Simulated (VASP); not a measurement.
# BP: forms and solvers of the BSE on one G0W0 step

BP, F-43m (no. 216), 2 atoms in the cell. PBE, G0W0 and BSE; PAW potentials P_GW, B_GW (PBE set).

GW step before the BSE: G0W0.

## Input

INCAR.step1:
```
EDIFF    = 1E-8           # SCF threshold, eV
ENCUT    = 320            # plane-wave cutoff, eV
ISMEAR   = 0              # smearing method
KPAR     = 4            
LASPH    = T              # aspherical terms in the spheres
LCHARG   = F              # write CHGCAR
LWAVE    = T              # write WAVECAR
PREC     = Accurate       # precision mode
SIGMA    = 0.02           # smearing width, eV
```

INCAR.step2, as INCAR.step1 but for:
```
- EDIFF = 1E-8
+ ALGO = Exact
+ EDIFF = 1E-7
+ ISTART = 1
+ LOPTICS = T
+ NBANDS = 64
+ NEDOS = 2000
+ NELM = 1
```

INCAR.step3, as INCAR.step2 but for:
```
- ALGO = Exact
- EDIFF = 1E-7
- LOPTICS = T
- NEDOS = 2000
- NELM = 1
+ ALGO = EVGW0
+ ENCUTGW = 120
+ NBANDSGW = 20
+ NELMGW = 1
+ NOMEGA = 96
+ OMEGAMAX = 30
+ PRECFOCK = Fast
```

INCAR.step4, as INCAR.step3 but for:
```
- ALGO = EVGW0
- LWAVE = T
- NBANDSGW = 20
- NELMGW = 1
- NOMEGA = 96
- OMEGAMAX = 30
+ ALGO = BSE
+ ANTIRES = 0
+ CSHIFT = 0.15
+ IBSE = 2
+ LWAVE = F
+ NBANDSO = 4
+ NBANDSV = 4
+ NBSEEIG = 4
+ NOMEGA = 1000
+ OMEGAMAX = 25
```

INCAR.step5, as INCAR.step4 but for:
```
- ANTIRES = 0
+ ANTIRES = 1
```

INCAR.step6 changes the same tag again: ANTIRES = 2.

INCAR.step7, as INCAR.step6 but for:
```
- ANTIRES = 2
+ ANTIRES = 0
+ LADDER = F
+ LHARTREE = F
```

INCAR.step8, as INCAR.step7 but for:
```
- ANTIRES = 0
- LHARTREE = F
+ ANTIRES = 2
```

INCAR.step9, as INCAR.step8 but for:
```
- ANTIRES = 2
- LADDER = F
+ ANTIRES = 0
+ LTRIPLET = T
```

INCAR.step10, as INCAR.step9 but for:
```
- IBSE = 2
- LTRIPLET = T
+ BSEPREC = High
+ IBSE = 3
```

INCAR.step11, as INCAR.step10 but for:
```
- BSEPREC = High
- IBSE = 3
+ IBSE = 1
```

INCAR.step12, as INCAR.step11 but for:
```
- IBSE = 1
+ IBSE = 2
+ SCISSOR = 0.3
```

INCAR.step13, as INCAR.step12 but for:
```
- NBANDSO = 4
- NBANDSV = 4
- SCISSOR = 0.3
+ NBANDSO = 1
+ NBANDSV = 1
```

INCAR.step14, as INCAR.step13 but for:
```
- NBANDSO = 1
- NBANDSV = 1
+ NBANDSO = 4
+ NBANDSV = 4
+ NBSEBLOCKO = 2
+ NBSEBLOCKV = 2
```

INCAR.step15, as INCAR.step14 but for:
```
- IBSE = 2
- KPAR = 4
- NBSEBLOCKO = 2
- NBSEBLOCKV = 2
- NBSEEIG = 4
+ BSEHOLE = 0.79 0.78 0.77
+ IBSE = 0
+ NBSEEIG = 3
```

INCAR.step16, as INCAR.step15 but for:
```
- BSEHOLE = 0.79 0.78 0.77
+ BSEELECTRON = 0.79 0.78 0.77
```

KPOINTS:
```
k-points
0
Gamma
  6 6 6
```

POSCAR:
```
BP
1.0
    0.0000000000      2.2690000000      2.2690000000
    2.2690000000      0.0000000000      2.2690000000
    2.2690000000      2.2690000000      0.0000000000
P B
1 1
Direct
    0.7500000000      0.7500000000      0.7500000000
    0.0000000000      0.0000000000      0.0000000000
```

Commands (each step's output is kept before the next begins):
```
cat potpaw_PBE.64/P_GW/POTCAR potpaw_PBE.64/B_GW/POTCAR > POTCAR
cp INCAR.step1 INCAR
mpirun -np 4 vasp_std > vasp.out
cp INCAR.step2 INCAR
mpirun -np 4 vasp_std > vasp.out
cp INCAR.step3 INCAR
mpirun -np 4 vasp_std > vasp.out
cp INCAR.step4 INCAR
mpirun -np 4 vasp_std > vasp.out
cp INCAR.step5 INCAR
mpirun -np 4 vasp_std > vasp.out
cp INCAR.step6 INCAR
mpirun -np 4 vasp_std > vasp.out
cp INCAR.step7 INCAR
mpirun -np 4 vasp_std > vasp.out
cp INCAR.step8 INCAR
mpirun -np 4 vasp_std > vasp.out
cp INCAR.step9 INCAR
mpirun -np 4 vasp_std > vasp.out
cp INCAR.step10 INCAR
mpirun -np 4 vasp_std > vasp.out
cp INCAR.step11 INCAR
mpirun -np 4 vasp_std > vasp.out
cp INCAR.step12 INCAR
mpirun -np 4 vasp_std > vasp.out
cp INCAR.step13 INCAR
mpirun -np 4 vasp_std > vasp.out
cp INCAR.step14 INCAR
mpirun -np 4 vasp_std > vasp.out
cp INCAR.step15 INCAR
mpirun -np 1 vasp_std > vasp.out
cp INCAR.step16 INCAR
mpirun -np 1 vasp_std > vasp.out
rm WFULL*.tmp
cp INCAR.step4 INCAR
mpirun -np 4 vasp_std > vasp.out
```

## Result

- Direct quasiparticle gap on the mesh (eV): 4.26
- Direct Kohn-Sham gap on the mesh (eV): 3.40

One ground state, settings moved in the last step alone:

| Settings | ε at zero frequency | First excitation (eV) | First bright (eV) | Time (s) |
|---|---|---|---|---|
| BSE, Tamm-Dancoff | 10.24 | 4.005 | 4.007 | 26 |
| BSE, ANTIRES 1 | 9.96 | 4.007 | 4.010 | 34 |
| BSE, ANTIRES 2 | 9.96 | 4.005 | 4.007 | 64 |
| independent quasiparticles | 9.17 | 4.257 | 4.257 | 14 |
| RPA on quasiparticles, ANTIRES 2 | 8.52 | 4.260 | 4.260 | 48 |
| triplet | – | 3.997 | – | 19 |
| Lanczos (IBSE 3) | 10.24 | – | – | 19 |
| time evolution (IBSE 1) | 10.22 | – | – | 45 |
| scissor of 0.3 eV on top | 9.79 | 4.305 | 4.307 | 26 |
| one valence and one conduction band | 5.23 | 4.012 | 4.012 | 3 |
| matrix set up in blocks of bands | 10.24 | 4.005 | 4.007 | 77 |
| old driver (IBSE 0) with the exciton's density, on one core | 10.24 | 4.005 | 4.007 | 96 |
| electron held instead of the hole, on one core | 10.24 | 4.005 | 4.007 | 96 |
| diagonal screening alone | 10.30 | 4.005 | 4.007 | 27 |

Make-up of the lowest excitation in the first BSE or Casida row on this mesh, one of several of nearly equal energy, so its shares depend on the choice among them:

| k point | From band | To band | Share |
|---|---|---|---|
| 0.000 0.000 0.000 | 2 | 7 | 0.38 |
| 0.000 0.000 0.000 | 4 | 5 | 0.38 |
| 0.000 0.000 0.000 | 3 | 5 | 0.12 |
| 0.000 0.000 0.000 | 2 | 6 | 0.12 |
| 0.000 0.000 0.000 | 4 | 6 | 0.00 |
| 0.000 0.000 0.000 | 3 | 7 | 0.00 |

Limits: The 6×6×6 mesh is coarse for a spectrum: peaks stand apart that a denser mesh merges, and ε at zero frequency comes out too high; bands, mesh and cutoff of the G0W0 step are small, so absolute energies aren't converged; the pairs hold 4 valence and 4 conduction bands, and what lies beyond is missing from ε; on so coarse a mesh the pull between electron and hole comes out too strong, so excitations lie too far below the gap.

VASP 6.6.1 took 639 s on 4 cores (AMD EPYC 9R45 (Zen 5)), a shared host.
